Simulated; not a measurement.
All numbers below come from DFT PBE, scalar-relativistic, plane waves, PAW. Cutoff 420 eV, Γ-centred meshes of about 0.25 Å⁻¹ or finer for metals and 0.3 Å⁻¹ for insulators (2π included), Gaussian smearing. No spin polarisation.

These relaxed cells of BeCd₂S₃ all derive from the zinc-blende structure, more or less distorted, and differ in how Be and Cd are arranged on its sites.

Cell 1.

```xyz
6
Lattice="3.9239 0.0000 0.0000 -1.9619 3.3982 0.0000 0.0000 0.0000 9.8770" Properties=species:S:1:pos:R:3 pbc="T T T"
Be    0.0000    0.0000    0.0568
Cd    1.9619    1.1327    6.8052
Cd    0.0000    2.2654    3.1929
S     0.0000    2.2654    5.7033
S     0.0000    0.0000    2.1167
S     1.9619    1.1327    9.3363
```

Cell 2.

```xyz
6
Lattice="-1.9298 1.9298 8.7110 1.9298 -1.9298 8.7110 1.9298 1.9298 -8.7110" Properties=species:S:1:pos:R:3 pbc="T T T"
Be    0.0000    0.0000    0.0000
Cd    0.0000    0.0000   11.4318
Cd    0.0000    0.0000    5.9903
S     1.9298    0.0000    7.6413
S     1.9298    0.0000    1.0697
S     0.0000    1.9298    4.3555
```

Cell 3.

```xyz
6
Lattice="-1.9343 5.8811 2.8358 1.9343 -5.8811 2.8358 1.9343 5.8811 -2.8358" Properties=species:S:1:pos:R:3 pbc="T T T"
Be    0.0000    0.0000    5.6154
Cd    1.9343    1.8754    2.7960
Cd    1.9343   -1.8754    2.7960
S     1.9343    0.0000    1.0665
S     1.9343    4.1391    1.6048
S     0.0000    1.7420    4.4407
```

Cell 4.

```xyz
12
Lattice="3.3810 -5.9657 0.0000 3.3810 5.9657 0.0000 -2.0516 0.0000 6.3574" Properties=species:S:1:pos:R:3 pbc="T T T"
Be    2.3431    5.0633    3.1387
Be    1.3173   -5.0633    6.3174
Cd    2.3262    1.0238    3.1682
Cd    2.3784   -3.1046    3.1751
Cd    1.3004   -1.0238    6.3469
Cd    1.3526    3.1046    6.3538
S     3.7014   -1.0177    2.5222
S    -0.0211    0.7269    2.1535
S     3.3276    3.2879    2.5305
S     2.6756    1.0177    5.7010
S    -1.0468   -0.7269    5.3322
S     2.3019   -3.2879    5.7092
```

Q: Rank the orderings by energy per atom.

A: Cell 4 (Cc) is lowest; cell 3 (Imm2) lies 13 meV/atom higher, cell 2 (I-4m2) lies 48 meV/atom higher and cell 1 (P3m1) lies 94 meV/atom higher. Cell 4, 21.4 Å³/atom, gap 1.82 eV on its mesh: around Be lie 4 S at 2.12–2.20 Å; Cd on its first site is surrounded by 4 S at 2.54–2.57 Å; around Cd on its second site lie 4 S at 2.54–2.56 Å; S on its first site has 1 Be at 2.12 Å and 3 Cd at 2.54–2.56 Å; 2 more sites not described. Cell 3, 21.5 Å³/atom, gap 1.67 eV on its mesh: Be is surrounded by 2 S at 2.10 Å and 2 S at 2.24 Å; Cd has 4 S at 2.54–2.56 Å; around S on a site of symmetry mm2 lie 2 Be at 2.24 Å and 2 Cd at 2.55 Å; S on a site of symmetry m is surrounded by 1 Be at 2.10 Å and 3 Cd at 2.54–2.56 Å. Cell 2, 21.6 Å³/atom, gap 1.61 eV on its mesh: around Be lie 4 S at 2.21 Å; around Cd lie 4 S at 2.53–2.54 Å; S on a site of symmetry 2mm has 2 Be at 2.21 Å and 2 Cd at 2.54 Å; S on a site of symmetry -4m2 is surrounded by 4 Cd at 2.53 Å. Cell 1, 21.9 Å³/atom, gap 1.54 eV on its mesh: around Be lie 1 S at 2.06 Å and 3 S at 2.34 Å; around Cd on its first site lie 4 S at 2.52–2.53 Å; Cd on its second site has 4 S at 2.51 Å; S on its first site has 4 Cd at 2.51–2.52 Å; 2 more sites not described. Another cell of the search lies lower still, by 16 meV/atom.

Kohn–Sham gaps at this level usually fall short of measured ones. With atoms moved at random, cell 3 and cell 4 came back. Cell 1 and cell 2 had no clear such test and can be saddle points. Other orderings may lie lower. Some types were kept out of the candidates beforehand, so the set may lack a known form.

Time and hardware: 5 of the runs behind this (PBE cell relaxation; inputs of 6 to 12 atoms) took 1.8 to 5.8 min of wall time each (median 3.4 min), on one thread of Intel Xeon at 2.7 GHz. Launch command: `dft run input.yaml --threads 1 --pin off --max-ram 2560MiB --backend cpu --events-out ev --progress --plain --runs-dir out`. The hosts were shared with other jobs. The program was a development build.
